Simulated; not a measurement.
Computed with DFT PBE, scalar-relativistic, plane waves, PAW. Settings: cutoff 420 eV, Γ-centred meshes spaced at most about 0.3 Å⁻¹, and about 0.25 Å⁻¹ or finer for metals (2π included), Gaussian smearing. No spin polarisation.

Temperature and zero-point effects are left out.

Compare these two cells of Li3B4, each relaxed at this level.

1.

```
CELL_PARAMETERS angstrom
4.19186 -1.45808 0.00000
4.19186 1.45808 0.00000
-2.70873 0.00000 5.30955
ATOMIC_POSITIONS crystal
Li 0.00000 0.00000 0.00000
Li 0.36181 0.36181 0.24241
Li 0.63819 0.63819 0.75759
B 0.08582 0.08582 0.45723
B 0.91419 0.91419 0.54277
B 0.68190 0.68190 0.39983
B 0.31810 0.31810 0.60017
```

2.

```
CELL_PARAMETERS angstrom
-2.37904 2.37904 3.17363
2.37904 -2.37904 3.17363
2.37904 2.37904 -3.17363
ATOMIC_POSITIONS crystal
Li 0.66590 0.66590 0.00000
Li 0.33409 0.33409 0.00000
Li 0.00000 0.00000 0.00000
B 0.75000 0.25000 0.50000
B 0.25000 0.75000 0.50000
B 0.50000 0.00000 0.50000
B 0.00000 0.50000 0.50000
```

Question: Which form is favoured at zero pressure, and by what margin per atom?

Answer: Cell 1 is lower, by 288 meV/atom. Cell 1 has space group C2/m (No. 12), 9.3 Å³/atom and no gap on its mesh; cell 2 has space group I4/mmm (No. 139), 10.3 Å³/atom and no gap. Counting B atoms around Li (those within 1.25 times the shortest such distance or 1.15 times the sum of covalent radii; a plus sign parts nearer from farther groups; a slash parts the counts of unlike sites), cell 1 has Li 6/8 and cell 2 has Li 8/4+8. Cell 1 holds B–B nets (shortest 1.73 Å); cell 2 holds B–B chains (shortest 1.59 Å). The denser one is the lower, and pressure would at first widen the difference. In cell 1, around Li on a site of symmetry 2/m lie 6 B at 2.48–2.61 Å, 6 Li at 2.66–2.70 Å and 2 Li at 2.92 Å; Li on a site of symmetry m is surrounded by 6 B at 2.19–2.41 Å, 2 B at 2.56 Å and 3 Li at 2.66–2.70 Å; B on its first site is surrounded by 4 B at 1.73–1.77 Å, 4 Li at 2.19–2.26 Å and 1 Li at 2.48 Å; 1 more site not described. In cell 2, around Li on a site of symmetry 4mm lie 2 Li at 2.11–2.12 Å, 4 B at 2.44 Å and 4 B at 2.60 Å; Li on a site of symmetry 4/mmm is surrounded by 2 Li at 2.12 Å, 4 B at 2.38 Å and 8 B at 2.86 Å; B on a site of symmetry -4m2 has 2 B at 1.59 Å and 4 Li at 2.44 Å; 1 more site not described. Both come from invented guesses.

Cells relaxed within their symmetry can be saddle points.
